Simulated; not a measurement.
# Ag/LiH/TiAl: conductance against the thickness of the layer, part 2 of 3

Aim: the conductance of Ag/LiH/TiAl junctions as the barrier thickens. The lower electrode is Ag fcc(001), the upper one TiAl L1_0(001); the barrier is LiH rock salt(001) (non-polar). In the first transport cell, after relaxation, the nearest pair of electrode and barrier is Ag–Li at 3.12 Å, along the normal, at the lower face and Ti–H at 1.97 Å, along the normal, at the upper one. All share a net of side 2.934 Å, which strains the lower electrode by +0.0 %, the upper one by +4.0 % and the barrier by +3.5 %, against typed lattice constants near PBE's. The first steps treat the bulk electrodes alone.

PBE DFT, plane waves, PAW files (the session's first sound run).

So far, transmission at the Fermi level (a spin, zone mean): step 5 (the open system: T(E)) 3.2e-4. Also channels of the lower lead: step 5 0.924.

### 6. Conductance, atomic planes in the barrier 2, gap between the electrodes 7.3 Å

System of this step: Ag/LiH/TiAl. The cell holds 27 atoms: 8 Ag, 2 H, 2 Li, 8 Ti and 7 Al. Its edges and angles: a = 2.934 Å, b = 2.934 Å, c = 62.923 Å, α = 90.0°, β = 90.0°, γ = 90.0°. Regions: left electrode, 8 atoms (8 Ag); barrier, 4 atoms (2 H and 2 Li); right electrode, 15 atoms (8 Ti and 7 Al). Vacuum lies along c.

The conductance needs T(E) within ten thermal energies of the Fermi level, on steps under 1.5 kT, and a finer mesh (24×24), since the current can rest on few wavevectors.

File input.yaml:

```yaml
crystal:
  lattice:
    - [2.934, 0.0, 0.0]
    - [0.0, 2.934, 0.0]
    - [0.0, 0.0, 62.9233394955]
  atoms:
    - { symbol: Ag, position: [0.5, 0.5, 0.1112464795] }
    - { symbol: Ag, position: [0.0, 0.0, 0.1440749332] }
    - { symbol: Ag, position: [0.5, 0.5, 0.1769033869] }
    - { symbol: Ag, position: [0.0, 0.0, 0.2097318405] }
    - { symbol: Ag, position: [0.5, 0.5, 0.2425602942] }
    - { symbol: Ag, position: [0.0, 0.0, 0.2753887478] }
    - { symbol: Ag, position: [0.5, 0.5, 0.3082172015] }
    - { symbol: Ag, position: [0.0, 0.0, 0.340552849] }
[... 15 atom lines left out ...]
    - { symbol: Al, position: [0.5, 0.5, 0.7958765661] }
    - { symbol: Ti, position: [0.0, 0.0, 0.8268355509] }
    - { symbol: Al, position: [0.5, 0.5, 0.8577945357] }
    - { symbol: Ti, position: [0.0, 0.0, 0.8887535205] }
kpoints:
  mp_grid: { grid: [10, 10, 1] }
scf:
  occupations: { method: fermi_dirac, width: 0.1 }
  max_iter: 150
hamiltonian:
  xc: pbe
output:
  transmission:
    kmesh: [24, 24]
    e_range: [-0.26, 0.27]
    de: 0.0375
    leads: [[3, 4], [19, 21]]
```

Command:

```sh
$ dft run input.yaml --threads 4 --pin off --max-ram 12288MiB --backend cpu --events-out ev --progress --plain --runs-dir out
```

Wall time 2.5 min (4 threads of Arm Neoverse V2, shared host); peak memory 2.8 GiB.

This step gave:

| Property | Result |
| --- | --- |
| free energy | -84930.1385 eV |
| Fermi energy | 8.668 eV |
| transmission at the Fermi level (a spin, zone mean) | 0.005758 |
| channels of the lower lead | 0.9323 |
| channels of the upper lead | 0.8177 |
| potential step in the lower lead | 7.9 meV |
| ballistic conductance of the lower lead | 8.36e14 S/m² |
| ballistic conductance of the upper lead | 7.37e14 S/m² |
| junction conductance | 5.41e12 S/m² |
| error estimates by source, in the log's order | 0.3, 0.3, 16.5, 80.6, 9 % |
| resistance-area product beyond the leads | 0.1836 Ω um² |

One spin. The transmission, zone mean by energy, zero at the Fermi level:

| energy (eV) | transmission, zone mean |
| --- | --- |
| -0.260 | 0.00507 |
| -0.223 | 0.00543 |
| -0.185 | 0.00529 |
| -0.147 | 0.00547 |
| -0.110 | 0.00519 |
| -0.072 | 0.00513 |
| -0.035 | 0.00578 |
| 0.003 | 0.00576 |
| 0.040 | 0.00647 |
| 0.077 | 0.00685 |
| 0.115 | 0.00828 |
| 0.152 | 0.00852 |
| 0.190 | 0.00868 |
| 0.228 | 0.00791 |
| 0.265 | 0.00880 |

One spin. Open channels, zone mean against energy, zero at the Fermi level:

| energy (eV) | lower lead | upper lead |
| --- | --- | --- |
| -0.260 | 0.905 | 0.832 |
| -0.223 | 0.918 | 0.856 |
| -0.185 | 0.918 | 0.835 |
| -0.147 | 0.905 | 0.821 |
| -0.110 | 0.905 | 0.807 |
| -0.072 | 0.918 | 0.811 |
| -0.035 | 0.932 | 0.825 |
| 0.003 | 0.932 | 0.818 |
| 0.040 | 0.932 | 0.839 |
| 0.077 | 0.932 | 0.804 |
| 0.115 | 0.939 | 0.839 |
| 0.152 | 0.925 | 0.811 |
| 0.190 | 0.939 | 0.804 |
| 0.228 | 0.946 | 0.748 |
| 0.265 | 0.960 | 0.720 |

Transmission over k1 and k2. At 0.0025 eV from the Fermi level.

Ten even steps from '0' (0.0000) to '9' (0.0566):
```
000000000000000000000000
000000000000000000000000
000000001000000010000000
000001000100000100010000
000013324700000742331000
000003557900000975530000
000002543332123334520000
000104731100000113740100
000017931000000013971000
000000030000000003000000
000000020000000002000000
000000010000000001000000
000000020000000002000000
000000030000000003000000
000017931000000013971000
000104731100000113740100
000002543332123334520000
000003557900000975530000
000013324700000742331000
000001000100000100010000
000000001000000010000000
000000000000000000000000
000000000000000000000000
000000000000000000000000
```
Columns: k1 (b1) from -0.5 to 0.458; rows upwards: k2 (b2) from -0.5 to 0.458.

G = 5.4e12 S/m² (1/G = 0.185 Ω µm²). The largest error estimate is 81 %, from the leads' potential steps. In the worse lead the potential repeats within 7.9 meV, which the program lets pass, though it still puts 81 % of error on the junction's conductance through them. By hand, Landauer's formula with T at one energy: G = (e²/h) ΣT / A = 3.874e-5 S × 0.0115 / 8.608 Å² = 5.2e12 S/m², with T summed over both spins. The printed value averages T over the Fermi window and is 1.0 times this.

### 7. Conductance on a fine mesh, atomic planes in the barrier 3, gap between the electrodes 9.31 Å

System of this step: Ag/LiH/TiAl. The cell holds 29 atoms: 8 Ag, 3 H, 3 Li, 8 Ti and 7 Al. Cell: a = 2.934 Å, b = 2.934 Å, c = 64.931 Å, α = 90.0°, β = 90.0°, γ = 90.0°. Regions: left electrode, 8 atoms (8 Ag); barrier, 6 atoms (3 H and 3 Li); right electrode, 15 atoms (8 Ti and 7 Al). Vacuum lies along c.

Barrier layers are added or taken out in the middle, and the relaxed faces stay.

File input.yaml:

```yaml
crystal:
  lattice:
    - [2.934, 0.0, 0.0]
    - [0.0, 2.934, 0.0]
    - [0.0, 0.0, 64.931359202]
  atoms:
    - { symbol: Ag, position: [0.5, 0.5, 0.1078061523] }
    - { symbol: Ag, position: [0.0, 0.0, 0.1396193772] }
    - { symbol: Ag, position: [0.5, 0.5, 0.1714326021] }
    - { symbol: Ag, position: [0.0, 0.0, 0.2032458271] }
    - { symbol: Ag, position: [0.5, 0.5, 0.235059052] }
    - { symbol: Ag, position: [0.0, 0.0, 0.2668722769] }
    - { symbol: Ag, position: [0.5, 0.5, 0.2986855018] }
    - { symbol: Ag, position: [0.0, 0.0, 0.3300211608] }
[... 17 atom lines left out ...]
    - { symbol: Al, position: [0.0, 0.0, 0.8021891381] }
    - { symbol: Ti, position: [0.5, 0.5, 0.8321907079] }
    - { symbol: Al, position: [0.0, 0.0, 0.8621922778] }
    - { symbol: Ti, position: [0.5, 0.5, 0.8921938477] }
kpoints:
  mp_grid: { grid: [10, 10, 1] }
scf:
  occupations: { method: fermi_dirac, width: 0.1 }
  max_iter: 150
hamiltonian:
  xc: pbe
output:
  transmission:
    kmesh: [24, 24]
    e_range: [-0.26, 0.27]
    de: 0.0375
    leads: [[3, 4], [21, 23]]
```

Wall time 2.7 min (4 threads); peak memory 2.9 GiB.

Numbers from this step:

```yaml
free_energy: -85151.4895 eV
fermi_energy: 8.471 eV
transmission_at_the_fermi_level_a_spin_zone_mean: 0.001483
potential_step_in_the_lower_lead: 8.1 meV
ballistic_conductance_of_the_lower_lead: 8.37e14 S/m²
junction_conductance: 1.39e12 S/m²
error_estimates_by_source_in_the_log_s_order: 0.1, 1.9, 17.2, 19.3, 10 %
resistance_area_product_beyond_the_leads: 0.7179 Ω um²
```

One spin. Transmission, zone mean against energy, zero at the Fermi level:

| energy (eV) | transmission, zone mean |
| --- | --- |
| -0.260 | 0.00108 |
| -0.223 | 0.00123 |
| -0.185 | 0.00122 |
| -0.147 | 0.00132 |
| -0.110 | 0.00129 |
| -0.072 | 0.00127 |
| -0.035 | 0.00146 |
| 0.003 | 0.00148 |
| 0.040 | 0.00170 |
| 0.077 | 0.00179 |
| 0.115 | 0.00216 |
| 0.152 | 0.00220 |
| 0.190 | 0.00231 |
| 0.228 | 0.00213 |
| 0.265 | 0.00248 |

One spin. Table of open channels, zone mean by energy, zero at the Fermi level:

(Unchanged from step 6.)

Transmission over k1 and k2. At 0.0025 eV from the Fermi level; zeros and values more than six decades under the largest are shown at that floor.

log10 of the mean of each cell; the least values stand at a floor. Values, 12 rows by 16 columns:
```
-7.8 -7.8 -5.1 -4.5 -4.4 -4.0 -7.8 -7.8 -7.8 -7.8 -4.3 -4.2 -4.3 -4.8 -5.1 -7.8
-6.3 -5.1 -3.6 -3.3 -3.8 -3.4 -3.4 -7.8 -7.8 -7.8 -3.3 -3.6 -3.5 -3.3 -4.0 -5.3
-5.6 -4.2 -3.6 -2.6 -2.2 -2.1 -2.1 -7.8 -7.8 -7.8 -2.0 -2.2 -2.3 -2.8 -4.2 -4.4
-5.2 -4.0 -3.4 -2.6 -2.0 -2.2 -2.3 -2.5 -2.6 -2.5 -2.3 -2.2 -2.1 -2.9 -3.4 -4.2
-3.9 -7.8 -3.7 -2.6 -2.1 -2.4 -3.3 -4.1 -4.6 -3.9 -3.0 -2.3 -2.2 -2.8 -7.8 -7.8
-7.8 -7.8 -7.8 -7.8 -2.8 -2.7 -4.4 -7.8 -7.8 -7.8 -3.6 -2.5 -7.8 -7.8 -7.8 -7.8
-7.8 -7.8 -7.8 -7.8 -2.7 -2.6 -3.9 -7.8 -7.8 -7.8 -3.3 -2.4 -7.8 -7.8 -7.8 -7.8
-3.9 -4.0 -3.3 -2.4 -1.9 -2.3 -2.8 -3.2 -3.5 -3.1 -2.7 -2.2 -1.9 -2.6 -3.4 -4.3
-5.2 -4.4 -3.8 -2.6 -2.1 -2.0 -2.0 -2.6 -2.7 -2.5 -2.0 -2.1 -2.2 -2.9 -3.9 -4.7
-5.5 -4.5 -3.4 -2.7 -2.7 -2.7 -2.5 -7.8 -7.8 -7.8 -2.4 -2.7 -2.7 -2.8 -4.2 -4.7
-7.8 -5.1 -4.1 -4.3 -4.0 -3.4 -7.8 -7.8 -7.8 -7.8 -3.7 -3.6 -4.1 -4.2 -4.2 -5.4
-7.8 -7.8 -6.3 -5.3 -5.4 -5.3 -3.9 -7.8 -7.8 -7.8 -3.9 -5.1 -5.6 -5.5 -7.8 -7.8
```
Columns: k1 (b1) from -0.5 to 0.458; rows upwards: k2 (b2) from -0.5 to 0.458.

G = 1.4e12 S/m² (1/G = 0.719 Ω µm²), 0.26 times the step before of this kind. The largest error estimate is 19 %, from the leads' potential steps. In the worse lead the potential repeats within 8.1 meV, which the program lets pass, though it still puts 19 % of error on the junction's conductance through them.

### 8. Conductance, 31 atoms

System of this step: Ag/LiH/TiAl. The cell holds 31 atoms: 8 Ag, 4 H, 4 Li, 8 Ti and 7 Al. Cell: a = 2.934 Å, b = 2.934 Å, c = 66.939 Å, α = 90.0°, β = 90.0°, γ = 90.0°. Regions: left electrode, 8 atoms (8 Ag); barrier, 8 atoms (4 H and 4 Li); right electrode, 15 atoms (8 Ti and 7 Al). Vacuum lies along c.

File input.yaml:

```yaml
crystal:
  lattice:
    - [2.934, 0.0, 0.0]
    - [0.0, 2.934, 0.0]
    - [0.0, 0.0, 66.9393789085]
  atoms:
    - { symbol: Ag, position: [0.5, 0.5, 0.1045722281] }
    - { symbol: Ag, position: [0.0, 0.0, 0.1354311331] }
    - { symbol: Ag, position: [0.5, 0.5, 0.1662900381] }
    - { symbol: Ag, position: [0.0, 0.0, 0.1971489431] }
    - { symbol: Ag, position: [0.5, 0.5, 0.2280078481] }
    - { symbol: Ag, position: [0.0, 0.0, 0.2588667531] }
    - { symbol: Ag, position: [0.5, 0.5, 0.2897256581] }
    - { symbol: Ag, position: [0.0, 0.0, 0.320121323] }
[... 19 atom lines left out ...]
    - { symbol: Al, position: [0.5, 0.5, 0.8081229862] }
    - { symbol: Ti, position: [0.0, 0.0, 0.8372245814] }
    - { symbol: Al, position: [0.5, 0.5, 0.8663261767] }
    - { symbol: Ti, position: [0.0, 0.0, 0.8954277719] }
kpoints:
  mp_grid: { grid: [10, 10, 1] }
scf:
  occupations: { method: fermi_dirac, width: 0.1 }
  max_iter: 150
hamiltonian:
  xc: pbe
output:
  transmission:
    kmesh: [24, 24]
    e_range: [-0.26, 0.27]
    de: 0.0375
    leads: [[3, 4], [23, 25]]
```

Wall time 2.8 min (4 threads); peak memory 3 GiB.

One spin. Table of transmission, zone mean by energy, zero at the Fermi level:

| energy (eV) | transmission, zone mean |
| --- | --- |
| -0.260 | 2.8e-4 |
| -0.223 | 3.2e-4 |
| -0.185 | 3.2e-4 |
| -0.147 | 3.5e-4 |
| -0.110 | 3.5e-4 |
| -0.072 | 3.5e-4 |
| -0.035 | 4.0e-4 |
| 0.003 | 4.1e-4 |
| 0.040 | 4.8e-4 |
| 0.077 | 5.1e-4 |
| 0.115 | 6.0e-4 |
| 0.152 | 6.2e-4 |
| 0.190 | 6.6e-4 |
| 0.228 | 6.3e-4 |
| 0.265 | 7.5e-4 |

G = 3.9e11 S/m² (1/G = 2.58 Ω µm²), 0.28 times the step before of this kind. The largest error estimate is 20 %, from the mesh across the current. In the worse lead the potential repeats within 8.2 meV, which the program lets pass, though it still puts 9 % of error on the junction's conductance through them.

### 9. Conductance, atomic planes in the barrier 5, gap between the electrodes 13.33 Å

System of this step: Ag/LiH/TiAl. The cell holds 33 atoms: 8 Ag, 5 H, 5 Li, 8 Ti and 7 Al. Cell: a = 2.934 Å, b = 2.934 Å, c = 68.947 Å, α = 90.0°, β = 90.0°, γ = 90.0°. Regions: left electrode, 8 atoms (8 Ag); barrier, 10 atoms (5 H and 5 Li); right electrode, 15 atoms (8 Ti and 7 Al). Vacuum lies along c.

File input.yaml:

```yaml
crystal:
  lattice:
    - [2.934, 0.0, 0.0]
    - [0.0, 2.934, 0.0]
    - [0.0, 0.0, 68.947398615]
  atoms:
    - { symbol: Ag, position: [0.5, 0.5, 0.1015266731] }
    - { symbol: Ag, position: [0.0, 0.0, 0.1314868453] }
    - { symbol: Ag, position: [0.5, 0.5, 0.1614470175] }
    - { symbol: Ag, position: [0.0, 0.0, 0.1914071897] }
    - { symbol: Ag, position: [0.5, 0.5, 0.2213673618] }
    - { symbol: Ag, position: [0.0, 0.0, 0.251327534] }
    - { symbol: Ag, position: [0.5, 0.5, 0.2812877062] }
    - { symbol: Ag, position: [0.0, 0.0, 0.3107981297] }
[... 21 atom lines left out ...]
    - { symbol: Al, position: [0.0, 0.0, 0.8137112003] }
    - { symbol: Ti, position: [0.5, 0.5, 0.8419652425] }
    - { symbol: Al, position: [0.0, 0.0, 0.8702192847] }
    - { symbol: Ti, position: [0.5, 0.5, 0.8984733269] }
kpoints:
  mp_grid: { grid: [10, 10, 1] }
scf:
  occupations: { method: fermi_dirac, width: 0.1 }
  max_iter: 150
hamiltonian:
  xc: pbe
output:
  transmission:
    kmesh: [24, 24]
    e_range: [-0.26, 0.27]
    de: 0.0375
    leads: [[3, 4], [25, 27]]
```

Wall time 3 min (4 threads); peak memory 3.2 GiB.

One spin. Transmission, zone mean against energy, zero at the Fermi level:

| energy (eV) | transmission, zone mean |
| --- | --- |
| -0.260 | 7.9e-5 |
| -0.223 | 8.7e-5 |
| -0.185 | 9.0e-5 |
| -0.147 | 1.0e-4 |
| -0.110 | 1.0e-4 |
| -0.072 | 1.0e-4 |
| -0.035 | 1.2e-4 |
| 0.003 | 1.2e-4 |
| 0.040 | 1.5e-4 |
| 0.077 | 1.5e-4 |
| 0.115 | 1.8e-4 |
| 0.152 | 1.8e-4 |
| 0.190 | 2.0e-4 |
| 0.228 | 2.0e-4 |
| 0.265 | 2.4e-4 |

G = 1.1e11 S/m² (1/G = 8.72 Ω µm²), 0.30 times the step before of this kind. The largest error estimate is 22 %, from the mesh across the current. In the worse lead the potential repeats within 8.3 meV, which the program lets pass, though it still puts 9.3 % of error on the junction's conductance through them.

### 10. Conductance on a fine mesh, atomic planes in the barrier 6, gap between the electrodes 15.33 Å

System of this step: Ag/LiH/TiAl. The cell holds 35 atoms: 8 Ag, 6 H, 6 Li, 8 Ti and 7 Al. Cell: a = 2.934 Å, b = 2.934 Å, c = 70.955 Å, α = 90.0°, β = 90.0°, γ = 90.0°. Regions: left electrode, 8 atoms (8 Ag); barrier, 12 atoms (6 H and 6 Li); right electrode, 15 atoms (8 Ti and 7 Al). Vacuum lies along c.

File input.yaml:

```yaml
crystal:
  lattice:
    - [2.934, 0.0, 0.0]
    - [0.0, 2.934, 0.0]
    - [0.0, 0.0, 70.9554183215]
  atoms:
    - { symbol: Ag, position: [0.5, 0.5, 0.0986534949] }
    - { symbol: Ag, position: [0.0, 0.0, 0.1277658021] }
    - { symbol: Ag, position: [0.5, 0.5, 0.1568781093] }
    - { symbol: Ag, position: [0.0, 0.0, 0.1859904165] }
    - { symbol: Ag, position: [0.5, 0.5, 0.2151027236] }
    - { symbol: Ag, position: [0.0, 0.0, 0.2442150308] }
    - { symbol: Ag, position: [0.5, 0.5, 0.273327338] }
    - { symbol: Ag, position: [0.0, 0.0, 0.3020026242] }
[... 23 atom lines left out ...]
    - { symbol: Al, position: [0.5, 0.5, 0.8189831244] }
    - { symbol: Ti, position: [0.0, 0.0, 0.8464375846] }
    - { symbol: Al, position: [0.5, 0.5, 0.8738920449] }
    - { symbol: Ti, position: [0.0, 0.0, 0.9013465051] }
kpoints:
  mp_grid: { grid: [10, 10, 1] }
scf:
  occupations: { method: fermi_dirac, width: 0.1 }
  max_iter: 150
hamiltonian:
  xc: pbe
output:
  transmission:
    kmesh: [24, 24]
    e_range: [-0.26, 0.27]
    de: 0.0375
    leads: [[3, 4], [27, 29]]
```

It took 3.1 min on 4 threads; peak memory 3.3 GiB; 11 min of CPU time.

One spin. Table of transmission, zone mean by energy, zero at the Fermi level:

| energy (eV) | transmission, zone mean |
| --- | --- |
| -0.260 | 2.3e-5 |
| -0.223 | 2.5e-5 |
| -0.185 | 2.7e-5 |
| -0.147 | 3.0e-5 |
| -0.110 | 3.1e-5 |
| -0.072 | 3.1e-5 |
| -0.035 | 3.6e-5 |
| 0.003 | 3.8e-5 |
| 0.040 | 4.6e-5 |
| 0.077 | 4.7e-5 |
| 0.115 | 5.5e-5 |
| 0.152 | 5.8e-5 |
| 0.190 | 6.4e-5 |
| 0.228 | 6.7e-5 |
| 0.265 | 8.3e-5 |

G = 3.6e10 S/m² (1/G = 28.2 Ω µm²), 0.31 times the step before of this kind. The largest error estimate is 25 %, from the mesh across the current. In the worse lead the potential repeats within 8.4 meV, which the program lets pass, though it still puts 8.5 % of error on the junction's conductance through them.

### 11. The series together

Times are for 4 threads of Arm Neoverse V2, shared host. Results by setting:

| no. | gap between the electrodes (Å) | junction conductance (S/m²) | resistance-area product beyond the leads (Ω um²) | time | memory (GiB) |
| --- | --- | --- | --- | --- | --- |
| 1 | 7.3 | 5.41e12 | 0.1836 | 2.5 min | 2.8 |
| 2 | 9.31 | 1.39e12 | 0.7179 | 2.7 min | 2.9 |
| 3 | 11.32 | 3.87e11 | 2.583 | 2.8 min | 3.0 |
| 4 | 13.33 | 1.15e11 | 8.714 | 3 min | 3.2 |
| 5 | 15.33 | 3.55e10 | 28.16 | 3.1 min | 3.3 |

The runs together. Transmission, zone mean against energy, zero at the Fermi level:

| energy (eV) | 7.3 | 9.31 | 11.32 | 13.33 | 15.33 |
| --- | --- | --- | --- | --- | --- |
| -0.260 | 0.00507 | 0.00108 | 2.8e-4 | 7.9e-5 | 2.3e-5 |
| -0.223 | 0.00543 | 0.00123 | 3.2e-4 | 8.7e-5 | 2.5e-5 |
| -0.185 | 0.00529 | 0.00122 | 3.2e-4 | 9.0e-5 | 2.7e-5 |
| -0.147 | 0.00547 | 0.00132 | 3.5e-4 | 1.0e-4 | 3.0e-5 |
| -0.110 | 0.00519 | 0.00129 | 3.5e-4 | 1.0e-4 | 3.1e-5 |
| -0.072 | 0.00513 | 0.00127 | 3.5e-4 | 1.0e-4 | 3.1e-5 |
| -0.035 | 0.00578 | 0.00146 | 4.0e-4 | 1.2e-4 | 3.6e-5 |
| 0.003 | 0.00576 | 0.00148 | 4.1e-4 | 1.2e-4 | 3.8e-5 |
| 0.040 | 0.00647 | 0.00170 | 4.8e-4 | 1.5e-4 | 4.6e-5 |
| 0.077 | 0.00685 | 0.00179 | 5.1e-4 | 1.5e-4 | 4.7e-5 |
| 0.115 | 0.00828 | 0.00216 | 6.0e-4 | 1.8e-4 | 5.5e-5 |
| 0.152 | 0.00852 | 0.00220 | 6.2e-4 | 1.8e-4 | 5.8e-5 |
| 0.190 | 0.00868 | 0.00231 | 6.6e-4 | 2.0e-4 | 6.4e-5 |
| 0.228 | 0.00791 | 0.00213 | 6.3e-4 | 2.0e-4 | 6.7e-5 |
| 0.265 | 0.00880 | 0.00248 | 7.5e-4 | 2.4e-4 | 8.3e-5 |

### 12. Fit against thickness

This step: Fit of the logarithm of the conductance against the barrier's thickness, from PBE DFT, plane waves, PAW files.

No new run: the logarithm is fitted against the thickness.

Numbers from this step:

```
decay constant of the conductance : 0.62 Å⁻¹
r.m.s. misfit of ln G             : 0.05
```

From the end points alone, β = ln(5.41e+12 / 3.55e+10) / 8.03 Å = 5.03 / 8.03 Å = 0.63 Å⁻¹. One end point carries an error estimate of 81 %; a factor of 1.8 on it would move β by 0.07 Å⁻¹.

[end of part 2 of 3]

[Logs are printed without paths, hosts, clocks, repeated set-up lines and the standing remarks that a program may print on its own settings, such as how far it seeks lower states.]

[Hosts, paths, dates, database ids (printed as entryN), source tags and the programs' standing remarks are cut or masked in the printed files.]
